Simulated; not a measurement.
Molecular dynamics on a 1×1×1 supercell (4 atoms) of Rb3Sb (BiF3 type), relaxed with r2SCAN. Forces come from PBE: constant energy and volume (NVE), velocities drawn at 600 K, steps of 3 fs. Classical nuclei, no spin polarisation; a few dozen steps show the first response, not equilibrium. The structure comes from a prototype and may be hypothetical.

```yaml
crystal:
  lattice:
    - [0.0, 4.4181594786, 4.4181594786]
    - [4.4181594786, 0.0, 4.4181594786]
    - [4.4181594786, 4.4181594786, 0.0]
  atoms:
    - { symbol: Rb, position: [0.25, 0.25, 0.25] }
    - { symbol: Rb, position: [0.75, 0.75, 0.75] }
    - { symbol: Rb, position: [0.5, 0.5, 0.5] }
    - { symbol: Sb, position: [0.0, 0.0, 0.0] }
kpoints:
  mp_grid: { grid: [4, 4, 4] }
hamiltonian:
  xc: pbe
scf:
  occupations: { method: fermi_dirac, width: 0.052 }
md:
  ensemble: nve
  temperature: 600
  timestep: 3.0
  n_steps: 20
  initial_velocities: maxwell_boltzmann
  seed: 4554
```

Command: `dft run input.yaml --threads 4 --pin off --max-ram 3686MiB --backend cpu --events-out ev --progress --plain --runs-dir out`. It took 44 s on 4 threads of Arm Neoverse V1, with other jobs on the host; peak host memory 0.57 GiB.

```tsv
step	t (fs)	T (K)	free energy F from step 0 (meV/atom)	kinetic energy (meV/atom)	largest force (eV/Å)
0	0	600	0.0	58.2	0.00
1	3	599	0.1	58.1	0.03
2	6	596	0.4	57.8	0.06
3	9	591	0.8	57.3	0.09
4	12	585	1.5	56.7	0.13
5	15	576	2.3	55.8	0.16
6	18	566	3.3	54.9	0.19
7	21	554	4.5	53.7	0.22
8	24	540	5.8	52.4	0.25
9	27	525	7.3	50.9	0.28
10	30	509	8.9	49.3	0.30
11	33	491	10.6	47.6	0.33
12	36	472	12.4	45.7	0.36
13	39	452	14.4	43.8	0.39
14	42	431	16.4	41.8	0.41
15	45	409	18.5	39.7	0.44
16	48	387	20.7	37.5	0.46
17	51	364	22.9	35.3	0.49
18	54	341	25.1	33.1	0.51
19	57	318	27.3	30.9	0.53
20	60	296	29.5	28.6	0.55
```

The temperature goes from 600 K to 296 K in 60 fs. The atoms start on their lattice sites with kinetic energy alone, so much of it first passes into potential energy. The conserved energy stays within 0.01 meV an atom. By the last step the atoms have moved 0.19 Å in the root mean square, the drift of the whole cell taken out, 0.28 Å at most.

Positions (Å) and forces (eV/Å) at step 20:
```
Rb   2.203   2.497   2.256    -0.062  -0.547  -0.070
Rb   6.634   6.508   6.607    -0.029   0.196   0.038
Rb   4.436   4.416   4.271     0.052   0.095   0.110
Sb  -0.013  -0.117   0.085     0.038   0.255  -0.077
```
